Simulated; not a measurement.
**ZrTiO4 (tetragonal HfO2 sites, P-4m2): zone-centre phonons and dielectric response**

Perturbation theory with PBEsol in a PAW code on the PBEsol cell, ground state and force constants on a 6×6×4 mesh. No spin polarisation. The prototype was imposed, so other structures may be more stable.

The symmetry is P-4m2 (No. 115, tetragonal); conventional cell a = 3.479 Å, c = 5.152 Å, 10.39 Å³ an atom. Around Ti lie 8 O at 1.95–2.34 Å; around Zr lie 8 O at 2.01–2.42 Å; around O lie 2 Ti at 1.95 Å and 2 Zr at 2.42 Å; around O lie 2 Zr at 2.01 Å and 2 Ti at 2.34 Å.

```yaml
crystal:
  lattice:
    - [3.47897, 0.00000, 0.00000]
    - [0.00000, 3.47897, 0.00000]
    - [0.00000, 0.00000, 5.15172]
  atoms:
    - { symbol: Ti, position: [0.50000, 0.50000, 0.50000] }
    - { symbol: Zr, position: [0.00000, 0.00000, 0.00000] }
    - { symbol: O, position: [0.50000, 0.00000, 0.67207] }
    - { symbol: O, position: [0.00000, 0.50000, 0.80396] }
    - { symbol: O, position: [0.00000, 0.50000, 0.32793] }
    - { symbol: O, position: [0.50000, 0.00000, 0.19604] }
```

Optical modes without the longitudinal term (negative means imaginary):
```json
{"ω (cm⁻¹)": "-147", "degeneracy": "2", "IR intensity, summed over the level ((D/Å)²/amu)": "57.54"}
{"ω (cm⁻¹)": "123", "degeneracy": "2", "IR intensity, summed over the level ((D/Å)²/amu)": "0.27"}
{"ω (cm⁻¹)": "299", "degeneracy": "1", "IR intensity, summed over the level ((D/Å)²/amu)": "2.87"}
{"ω (cm⁻¹)": "348", "degeneracy": "1", "IR intensity, summed over the level ((D/Å)²/amu)": "0.00"}
{"ω (cm⁻¹)": "373", "degeneracy": "1", "IR intensity, summed over the level ((D/Å)²/amu)": "41.36"}
{"ω (cm⁻¹)": "400", "degeneracy": "2", "IR intensity, summed over the level ((D/Å)²/amu)": "101.92"}
{"ω (cm⁻¹)": "418", "degeneracy": "2", "IR intensity, summed over the level ((D/Å)²/amu)": "20.45"}
{"ω (cm⁻¹)": "611", "degeneracy": "1", "IR intensity, summed over the level ((D/Å)²/amu)": "0.07"}
{"ω (cm⁻¹)": "627", "degeneracy": "1", "IR intensity, summed over the level ((D/Å)²/amu)": "0.00"}
{"ω (cm⁻¹)": "670", "degeneracy": "2", "IR intensity, summed over the level ((D/Å)²/amu)": "8.36"}
```

One optical level at Γ is imaginary (147i cm⁻¹, printed negative): the cell isn't a minimum and would distort. Of the real levels 7 are infrared active, the strongest at 400 cm⁻¹.

The clamped-ion dielectric constant comes out as 7.46 along x and y, 5.83 along z. Born charges, averaged over directions: Ti +5.82, Zr +5.51, O -2.85 to -2.82 e.

For comparison, on the r2SCAN cell the mean ε∞ is 6.22 with r2SCAN (ground state on 6×6×4; least gap 2.81 eV).

Cost: 7 timed runs behind this needed 5.1 to 69 s of wall time each (median 14 s), on 4 threads of Arm Neoverse V2. Of these: PBE band structure (6 atoms), 5.1 s; r2SCAN single point (6 atoms), 8.9 s; PBEsol relaxation (6 atoms), 13 s; PBE relaxation (6 atoms), 14 s; r2SCAN relaxation (6 atoms), 21 s; PBEsol phonon run, 69 s. Launch command: `dft run input.yaml --threads 4 --pin off --max-ram 6451MiB --backend cpu --events-out ev --progress --plain --runs-dir out`. The times give a sense of scale, and aren't a controlled comparison. The hosts were shared, so the times are rough. The program was a development build.
